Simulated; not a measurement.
Theory: DFT PBE, scalar-relativistic, plane waves, PAW. Settings: cutoff 420 eV, Γ-centred meshes spaced at most about 0.3 Å⁻¹, and about 0.25 Å⁻¹ or finer for metals (2π included), Gaussian smearing. No spin polarisation.

All energies are static (0 K, no zero-point motion).

Two forms of Zr2GaTeSe were relaxed alike.

A. Space group P6mm (No. 183), hexagonal, a = 4.663 Å, c = 8.315 Å. Around Zr lie 3 Zr at 2.69 Å, 3 Ga at 3.02 Å and 3 Se at 3.05 Å; around Ga lie 1 Te at 2.58 Å, 1 Se at 2.80 Å and 6 Zr at 3.02 Å; Te has 1 Ga at 2.58 Å and 1 Se at 2.93 Å; Se has 1 Ga at 2.80 Å, 1 Te at 2.93 Å and 6 Zr at 3.05 Å.

B. Space group P4/mmm (No. 123), tetragonal, a = 3.758 Å, c = 8.266 Å. Zr has 1 Ga at 2.70 Å, 1 Zr at 2.88 Å, 4 Se at 3.02 Å, 4 Zr at 3.76 Å and 4 Te at 3.78 Å; around Ga lie 4 Te at 2.66 Å and 2 Zr at 2.70 Å; around Te lie 4 Ga at 2.66 Å; Se has 8 Zr at 3.02 Å.

Problem. Which would you expect to be lower, and how large is the difference?

Solution. B is lower, by 0.33 eV/atom. A has space group P6mm (No. 183), 31.3 Å³/atom and no gap on its mesh; B has space group P4/mmm (No. 123), 23.3 Å³/atom and no gap. Counting Se or Te atoms around Ga and Zr (for each partner element, those within 1.25 times its shortest distance or 1.15 times the sum of covalent radii, where it is the nearest in units of that sum or under 1.3; a plus sign parts groups by distance over the sum of covalent radii), A has Zr 3, Ga 1+1 and B has Zr 4+4, Ga 4. The denser one is the lower, and pressure would at first widen the difference. Both come from invented guesses. The lowest form computed isn't among them: it has space group P3m1 (No. 156), 26.2 Å³/atom and lies 0.81 eV/atom below the best shown.

These runs have no spin–orbit coupling, which can matter for Te. A magnetic state wasn't ruled out in cells without spin, among them P6mm, P4/mmm. Cells relaxed within their symmetry can be saddle points. Some structure types and database cells were kept out of the candidates from the start, so a known form may be missing.
